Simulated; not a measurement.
**Single run: BW**

input.yaml:

```yaml
crystal:
  lattice:
    - [2.893664, 0.0, 0.0]
    - [-1.446832, 2.505989, 0.0]
    - [0.0, 0.0, 2.831759]
  atoms:
    - { symbol: W, position: [0.0, 0.0, 0.0] }
    - { symbol: B, position: [0.6667, 0.3333, 0.5] }
  symmetry: { tolerance: 0.0003 }
kpoints:
  mp_grid: { grid: [7, 7, 6], shift: [0, 0, 0] }
magnetization:
  spin_polarized: false
scf:
  occupations: { method: fermi_dirac }
  eigensolver: { kind: davidson }
hamiltonian:
  pseudopotentials: { kind: paw }
  xc: pbe
basis:
  ecutwfc: "450 eV"
output:
  forces: true
  stress: true
  eigenvalues: true
  write_density: true
  write_potential: true
  elf: true
  volumetric_format: npy
```

The command:

```bash
dft run input.yaml --threads 1 --pin off --max-ram 2560MiB --backend cpu --events-out ev --progress --plain --runs-dir out
```

Origin of the cell: a known structure type with other elements, at an estimated volume, so it need not be a known compound.

The smearing width isn't typed, so it takes its default of 0.1 eV.

Output (shortened):

```
SCF iter   1: F=—  HF=-10540.253680 eV  Δρ=1.12e-2  dr2=2.48e-2
SCF iter   2: F=—  HF=-10540.250486 eV  Δρ=6.70e-3  dr2=1.03e-2
SCF iter   3: F=—  HF=-10540.248213 eV  Δρ=4.64e-4  dr2=3.04e-5
SCF iter   4: F=—  HF=-10540.248204 eV  Δρ=7.55e-5  dr2=5.94e-7
SCF iter   5: F=-10540.248204 eV  HF=-10540.248204 eV  Δρ=1.20e-5  dr2=2.44e-8
SCF iter   6: F=-10540.248204 eV  HF=-10540.248204 eV  Δρ=1.47e-6  dr2=1.40e-10
SCF 1 converged in 6 iterations: F = -10540.248204 eV  dr2 = 1.40e-10
SCF converged after 6 iterations
Free energy (F): -10540.248204 eV
Harris-Foulkes:  -10540.248204 eV  (|F-HF|=3.64e-11)
Internal energy: -10540.186846 eV  (E = F + TS)
E sigma→0 (E₀):  -10540.217525 eV
Entropy (-TS):   -0.061359 eV (-30.679 meV/atom)
Fermi energy:    20.070380 eV
--- Per-component energies (eV) ---
  E_band       = -61.406547
  E_kinetic    = 508.012338
  E_local      = -666.405091  (includes V_loc(G=0)·N_el)
  E_nonlocal   = 13.239202
  E_hartree    = 246.625939
  E_xc         = -302.208710
  E_vxc        = -281.059422  (∫ρ·V_xc dr)
  E_paw        = -8641.779265  (= ΣΔE_a)
  E_vpaw       = -128.445216  (= ΣTr[D̂ρ^β])
  E_aug_tail   = -0.000054  (compensation charges beyond the density's cutoff)
  E_ewald      = -1697.671204
  E_smearing   = -0.061359  (= −TS)
  Σ components = -10540.248204   (vs F -10540.248204, Δ=0.00e0)
--- Forces (eV/Å), atoms counted from 1 ---
  atom   1  W     -0.000000    -0.000000     0.000000
  atom   2  B      0.000000    -0.000000     0.000000
  max |Σ_I F_I| component: 2.22e-16 eV/Å
--- Stress (GPa, compression-positive) ---
       37.719380      -0.000000      -0.000000
       -0.000000      37.719380       0.000000
       -0.000000       0.000000      56.505706
  P = ⅓ Tr σ = 43.9815 GPa (439.815 kbar)
```

Caveats: no moments, though an odd count or open d shells may carry them; no spin-orbit coupling, though heavy elements are present; the given cell is far from equilibrium, with atoms too close or a volume far off; the k mesh is coarse if the cell is a metal.

The run took 1.7 s of wall time on 1 CPU thread(s) of a shared host, from the program's own first density.
